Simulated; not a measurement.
## Al$_{8}$P$_{7}$: reading a single point

```yaml
crystal:
  lattice:
    - [0.00000, 5.44859, 5.44859]
    - [5.44859, 0.00000, 5.44859]
    - [5.44859, 5.44859, 0.00000]
  atoms:
    - { symbol: Al, position: [0.00000, 0.00000, 0.00000] }
    - { symbol: Al, position: [0.00000, 0.00000, 0.50000] }
    - { symbol: Al, position: [0.00000, 0.50000, 0.00000] }
    - { symbol: Al, position: [0.00000, 0.50000, 0.50000] }
    - { symbol: Al, position: [0.50000, 0.00000, 0.00000] }
    - { symbol: Al, position: [0.50000, 0.00000, 0.50000] }
    - { symbol: Al, position: [0.50000, 0.50000, 0.00000] }
    - { symbol: Al, position: [0.50000, 0.50000, 0.50000] }
    - { symbol: P, position: [0.12500, 0.12500, 0.12500] }
    - { symbol: P, position: [0.12500, 0.12500, 0.62500] }
    - { symbol: P, position: [0.12500, 0.62500, 0.12500] }
    - { symbol: P, position: [0.12500, 0.62500, 0.62500] }
    - { symbol: P, position: [0.62500, 0.12500, 0.12500] }
    - { symbol: P, position: [0.62500, 0.12500, 0.62500] }
    - { symbol: P, position: [0.62500, 0.62500, 0.12500] }
```

Level: r2SCAN, collinear spin; 500 eV; 4×4×4 Γ-centred mesh; fermi-dirac occupations (width 0.1 eV); the program, fixed geometry.

The state carries no moments; the state need not be the lowest.

(1) How is the charge shared?

(2) Is the cell too large or too small?

(3) Is it stable against the elements?

(4) Metal or insulator?

Origin: a cell with a point defect, so it need not be a known compound.

Results:

(1) Bader charges in e: Al +1.66 to +2.20, P -2.20. In the mean Al gives up most and P takes most.

(2) The pressure is -0.2 GPa (compression positive), so with the atoms held at these fractions the cell is close to zero pressure.

(3) -0.51 eV an atom against the elements' usual phases (free molecules for gases, crystals otherwise, with no correction for O₂ or N₂), so it is bound against them; other compounds may still compete. Relaxing would lower it.

(4) It is a metal, with about 2.3 states/eV a cell as the mean within 0.25 eV of the Fermi level, mostly Al p (54 %) and Al s (28 %).

The run behind this (15 atoms in its input) needed 1.9 min on 2 threads (processor not recorded). The program was a development build.
